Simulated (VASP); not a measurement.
Here is a VASP 6.6.1 calculation.

The input INCAR:

```
PREC     = Accurate       # precision mode
ENCUT    = 520            # plane-wave cutoff, eV
EDIFF    = 1E-7           # SCF threshold, eV
ISMEAR   = 0              # smearing method
SIGMA    = 0.01           # smearing width, eV
LREAL    = F              # projectors in reciprocal space
LASPH    = T              # aspherical terms in the spheres
NELM     = 100            # most SCF steps
ALGO     = Fast           # electronic algorithm
ISIF     = 2              # what is computed and relaxed
LWAVE    = F              # write WAVECAR
LCHARG   = T              # write CHGCAR
GGA      = PE             # functional
LELF     = T              # ELF
LVHAR    = T            
NBANDS   = 23             # bands
```

File KPOINTS:

```
Automatic mesh
0
Gamma
  8 8 8
```

POSCAR

```
MgO2
1.0
   -1.9994010547      1.9994010547      2.3631861036
    1.9994010547     -1.9994010547      2.3631861036
    1.9994010547      1.9994010547     -2.3631861036
Mg O
2 4
Direct
    0.2500000000      0.2500000000      0.0000000000
    0.7500000000      0.7500000000      0.0000000000
    0.1240535998      0.6240535998      0.7481071996
    0.6240535998      0.8759464002      0.5000000000
    0.8759464002      0.3759464002      0.2518928004
    0.3759464002      0.1240535998      0.5000000000
```

Potentials or basis: VASP PAW PBE potentials, release 64 (Mg, O).

Launch:

```sh
$ cat potpaw_PBE.64/Mg/POTCAR potpaw_PBE.64/O/POTCAR > POTCAR
$ mpirun -np 1 vasp_std > vasp.out
```

**Question.** Predict the band gap on the k mesh.

**Answer.** 3.81 eV, indirect (least direct gap 4.80 eV).

**Question.** What does it give for the largest force?

**Answer.** 0.242 eV/Å.

**Question.** Predict the pressure.

**Answer.** 102.4 GPa.

Stress tensor (GPa, compression positive):
```
102.75   0.00   0.00
  0.00 102.75   0.00
  0.00   0.00 101.69
```

Caveat: the pressure on the cell as given is tens of GPa. A hybrid or GW would open this gap; PBE tends to underestimate it.

Timing: the PBE single point behind this (6 atoms in its input) took 34 s (wall time) on one MPI rank of AMD EPYC 9R45 (Zen 5). The host was shared, so the time is rough.
